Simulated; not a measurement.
Input file:

```yaml
crystal:
  lattice:
    - [3.5853816456, 0.0, 0.0]
    - [-1.7926908228, 3.1050315874, 0.0]
    - [0.0, 0.0, 34.0]
  atoms:
    - { symbol: Sc, position: [0.3333333333, 0.6666666667, 0.5384806825] }
    - { symbol: Sc, position: [0.6666666667, 0.3333333333, 0.4615193175] }
    - { symbol: C, position: [0.0, 0.0, 0.5] }
    - { symbol: O, position: [0.0, 0.0, 0.560069893] }
    - { symbol: O, position: [0.0, 0.0, 0.439930107] }
  periodic: [true, true, false]
basis:
  ecutwfc: 420
kpoints:
  mp_grid: { grid: [9, 9, 1] }
  band_path:
    path:
      - [0, 0, 0]
      - [0.5, 0, 0]
      - [0.333333333333, 0.333333333333, 0]
      - [0, 0, 0]
    npoints: 8
hamiltonian:
  xc: pbe
  dispersion: d3bj
scf:
  occupations: { method: gaussian, width: 0.02 }
output:
  forces: true
  stress: true
  eigenvalues: true
relax:
  adjacent_minimum: "off"
  f_tol: 0.01
  max_steps: 40
```

It can be run as
```bash
dft run input.yaml --threads 1 --pin off --backend cpu --events-out ev --progress --plain --runs-dir out  # memory cap (--max-ram) not shown
```

Computed with an electronic-structure code, DFT PBE+D3(BJ), scalar-relativistic, plane waves, PAW.

Abridged output (final results; tables in files aren't shown):

```
SCF converged after 2 iterations
Free energy (F): -5661.917317 eV
Harris-Foulkes:  -5661.917317 eV  (|F-HF|=2.54e-8)
Internal energy: -5661.917317 eV  (E = F + TS)
E sigma→0 (E₀):  -5661.917317 eV
Fermi energy:    -4.115039 eV
--- Per-component energies (eV) ---
  E_band       = -848.965867
  E_kinetic    = 949.841554
  E_local      = -81129.736095  (includes V_loc(G=0)·N_el)
  E_nonlocal   = 282.039943
  E_hartree    = 39929.335545
  E_xc         = -404.116146
  E_vxc        = -505.769393  (∫ρ·V_xc dr)
  E_paw        = -2321.792695  (= ΣΔE_a)
  E_vpaw       = -303.998108  (= ΣTr[D̂ρ^β])
  E_aug_tail   = 0.004828  (compensation charges beyond the density's cutoff)
  E_ewald      = 37033.283923
  E_disp       = -0.778174  (pairwise vdW)
  E_smearing   =  0.000000  (= −TS)
--- Forces (eV/Å), atoms counted from 1 ---
  atom   1  Sc     0.00000000     0.00000000    -0.00012961
  atom   2  Sc     0.00000000     0.00000000     0.00012961
  atom   3  C      0.00000000     0.00000000     0.00000000
  atom   4  O      0.00000000     0.00000000     0.00074188
  atom   5  O      0.00000000     0.00000000    -0.00074188
--- 2D stress c σ (N/m, compression-positive) ---
      -15.224975       0.000000       0.000000
        0.000000     -15.224975       0.000000
        0.000000       0.000000       0.000000
  P = ½ c Tr σ = -15.2250 N/m
--- Band table (eV; the first three rows and the last of 12) ---
  k-point 0: bands = ["-53.9739", "-53.9500", "-32.6465", "-32.5421", "-32.5421", "-32.5171", "-32.5171", "-32.4873", "-22.7348", "-22.5983", "-14.0793", "-9.5477", "-8.7758", "-8.7758", "-8.5216", "-8.5216", "-6.9715", "-5.0372", "-5.0372", "-2.6205", "-2.0855", "-2.0855", "-1.6481", "-1.3153"]
  k-point 1: bands = ["-53.9714", "-53.9487", "-32.6392", "-32.5778", "-32.5490", "-32.5446", "-32.5197", "-32.4791", "-22.6899", "-22.5637", "-14.0479", "-9.5122", "-8.8983", "-8.7013", "-8.5830", "-8.4656", "-6.8727", "-5.2591", "-5.1969", "-2.3954", "-2.0583", "-1.9438", "-1.7942", "-1.2150"]
  k-point 2: bands = ["-53.9649", "-53.9458", "-32.6521", "-32.6379", "-32.5939", "-32.5653", "-32.5272", "-32.4755", "-22.5797", "-22.4779", "-13.9594", "-9.4380", "-9.1214", "-8.6976", "-8.5091", "-8.3224", "-6.6696", "-5.7295", "-5.5225", "-2.5130", "-1.9551", "-1.7097", "-1.5021", "-1.3928"]
  k-point 11: bands = ["-53.9439", "-53.9439", "-32.7726", "-32.6996", "-32.6511", "-32.6511", "-32.5063", "-32.5063", "-22.3367", "-22.2781", "-13.6880", "-9.1787", "-8.6941", "-8.6941", "-8.4192", "-8.4192", "-6.6125", "-6.6125", "-6.0602", "-2.9964", "-2.9964", "-1.8283", "-1.6361", "-1.6361"]
--- Relaxed structure (5 steps of the walk, 5 accepted, 0 SCFs on fresh bases) ---
  F+E_penalty+E_count = -5661.91731706 eV   max|allowed force component| = 7.419e-4 eV/Å
  cell:  # Å, volume = 378.5126 Å³
    - [3.58538164, 0.0, 0.0]
    - [-1.79269082, 3.10503158, 0.0]
    - [0.0, 0.0, 34.0]
  atoms:
    - { symbol: Sc, position: [0.33333333, 0.66666666, 0.53831253] }
    - { symbol: Sc, position: [0.66666666, 0.33333333, 0.46168746] }
    - { symbol: C, position: [0.0, 0.0, 0.5] }
    - { symbol: O, position: [0.0, 0.0, 0.55851324] }
    - { symbol: O, position: [0.0, 0.0, 0.44148675] }
```

The relaxation met its thresholds.

Time and hardware: the PBE+D3(BJ) relaxation behind this (5 atoms in its input) took 38 s (wall time) on one thread (processor not recorded). The program was a development build.
